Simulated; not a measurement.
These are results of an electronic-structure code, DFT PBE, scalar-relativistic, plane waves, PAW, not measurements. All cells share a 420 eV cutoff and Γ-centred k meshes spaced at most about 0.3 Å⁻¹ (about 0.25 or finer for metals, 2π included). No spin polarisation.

These are static total energies at zero pressure.

**Question.** Order these relaxed structures of Sc3SiF by energy, lowest first, with the energy over the lowest of them.
1. Space group P-6m2 (No. 187), hexagonal, a = 3.517 Å, c = 10.070 Å. Around Sc on a site of symmetry 3m lie 3 Si at 2.77 Å; Sc on a site of symmetry -6m2 is surrounded by 3 F at 2.03 Å; Si has 6 Sc at 2.77 Å and 6 Si at 3.52 Å; F is surrounded by 3 Sc at 2.03 Å.
2. Space group P6_3/mmc (No. 194), hexagonal, a = 6.285 Å, c = 4.853 Å. Sc has 2 F at 2.31 Å, 2 Sc at 2.87 Å, 2 Si at 2.94 Å, 4 Sc at 3.12 Å and 2 Si at 3.15 Å; around Si lie 6 Sc at 2.94 Å and 6 Sc at 3.15 Å; F is surrounded by 6 Sc at 2.31 Å and 2 F at 2.43 Å.
3. Space group Pm-3m (No. 221), cubic, a = 4.388 Å. Around Sc lie 2 F at 2.19 Å, 4 Si at 3.10 Å and 8 Sc at 3.10 Å; Si is surrounded by 12 Sc at 3.10 Å; around F lie 6 Sc at 2.19 Å.
4. Space group P4mm (No. 99), tetragonal, a = 5.019 Å, c = 5.164 Å. Around Sc on a site of symmetry 2mm lie 2 F at 2.51 Å and 2 Si at 2.51 Å; Sc on a site of symmetry 4mm is surrounded by 2 Si at 2.58 Å; Si has 6 Sc at 2.51–2.58 Å; around F lie 4 Sc at 2.51 Å.

**Answer.** 2 (0 meV/atom), 3 (184 meV/atom), 1 (331 meV/atom), 4 (495 meV/atom). Forms: cell 2 P6_3/mmc; cell 3 antiperovskite type, Pm-3m; cell 1 P-6m2; cell 4 P4mm. Counting Sc or Si atoms around F (for each partner element, those within 1.25 times its shortest distance or 1.15 times the sum of covalent radii, where it is the nearest in units of that sum or under 1.3): cell 2 has F 6; cell 3 has F 6; cell 1 has F 3; cell 4 has F 4. All come from invented guesses. Shaken at random and relaxed again, cell 3 falls into a cell with space group P4mm (No. 99), 6 meV/atom lower, so it is a saddle point or a shallow minimum.

Cells without such a test can be saddle points. Some candidate types were left out of the draw beforehand, so a known form may be missing.
